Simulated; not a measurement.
The calculation used DFT PBE, scalar-relativistic, plane waves, PAW. All cells share a 420 eV cutoff and Γ-centred k meshes spaced about 0.3 Å⁻¹ or finer (0.25 for metals, 2π included). Collinear spin where magnetic atoms keep a moment.

All energies are static (0 K, no zero-point motion).

Two forms of Al2O5 were relaxed alike.

A. (no moments)

```cif
data_structure
_symmetry_space_group_name_H-M 'C2/m'
_symmetry_Int_Tables_number 12
_cell_length_a 11.7884
_cell_length_b 3.0501
_cell_length_c 3.7418
_cell_angle_alpha 90.000
_cell_angle_beta 91.602
_cell_angle_gamma 90.000
_cell_volume 134.49
loop_
_atom_site_label
_atom_site_type_symbol
_atom_site_symmetry_multiplicity
_atom_site_Wyckoff_symbol
_atom_site_fract_x
_atom_site_fract_y
_atom_site_fract_z
_atom_site_occupancy
Al1 Al 4 i 0.13590 0.00000 0.15516 1
O1 O 2 a 0.00000 0.00000 0.00000 1
O2 O 4 i 0.13567 0.50000 0.46062 1
O3 O 4 i 0.30872 0.00000 0.18142 1
```

B. (ferromagnetic moments up to 0.6 μB)

```cif
data_structure
_symmetry_space_group_name_H-M 'P-3m1'
_symmetry_Int_Tables_number 164
_cell_length_a 2.9082
_cell_length_b 2.9082
_cell_length_c 12.2143
_cell_angle_alpha 90.000
_cell_angle_beta 90.000
_cell_angle_gamma 120.000
_cell_volume 89.46
loop_
_atom_site_label
_atom_site_type_symbol
_atom_site_symmetry_multiplicity
_atom_site_Wyckoff_symbol
_atom_site_fract_x
_atom_site_fract_y
_atom_site_fract_z
_atom_site_occupancy
Al1 Al 2 d 0.33333 0.66667 0.11263 1
O1 O 2 c 0.00000 0.00000 0.45017 1
O2 O 2 d 0.66667 0.33333 0.16772 1
O3 O 1 a 0.00000 0.00000 0.00000 1
```

Task: Which form is favoured at zero pressure, and by what margin per atom?

Result: B is lower, by 293 meV/atom. A has space group C2/m (No. 12), 9.6 Å³/atom and a gap of 1.44 eV on its mesh; B has space group P-3m1 (No. 164), 12.8 Å³/atom and a gap of 0.62 eV. Counting O atoms around Al (those within 1.25 times the shortest such distance or 1.15 times the sum of covalent radii, 1.27 where that leaves under three; a plus sign parts nearer from farther groups), A has Al 1+5 and B has Al 3+3. A and B both hold O–O pairs. Their magnetic states differ too, which can make part of the margin. In A, Al is surrounded by 1 O at 1.69 Å, 2 O at 1.91 Å and 3 O at 2.04–2.09 Å; O on a site of symmetry 2/m has 2 Al at 1.69 Å; around O on a site of symmetry m lie 1 O at 1.47 Å and 2 Al at 1.91 Å; 1 more site not described. In B, Al has 3 O at 1.81 Å and 3 O at 2.17 Å; O on a site of symmetry 3m is surrounded by 1 O at 1.22 Å; around O on a second site of symmetry 3m lie 3 Al at 1.81 Å; 1 more site not described. Both come from trial cells of a structure search, whose lowest cell (P1, 12.9 Å³/atom) lies 31 meV/atom below the lower of the two.

No dispersion correction is applied, so the spacing and binding between layers, chains or molecules are poorly described (P-3m1), and this can change margins and order among such cells. Kohn–Sham gaps at this level usually fall short of measured ones. The magnetic state reached may not be the lowest. B has imaginary phonons (to 114i cm⁻¹), so it is a saddle point at this level. A kick in its own cell came back all the same. Other cells relaxed within their symmetry can be saddle points. Some types were kept out of the candidates beforehand, so the set may lack a known form.

Wall-clock times, where recorded: PBE cell relaxation (3 runs, 7 to 21 atoms), 25 s to 6.2 min each on 1 to 4 threads; PBE phonon run, 10 min on 3 threads. They ran on Intel Xeon 6975P-C (Granite Rapids). Launch command of the longest: `dft run input.yaml --threads 3 --pin off --max-ram 7680MiB --backend cpu --events-out ev --progress --plain --runs-dir out`. Each time covers all that its run computed. The hosts were shared, so the times are rough. The program was a development build.
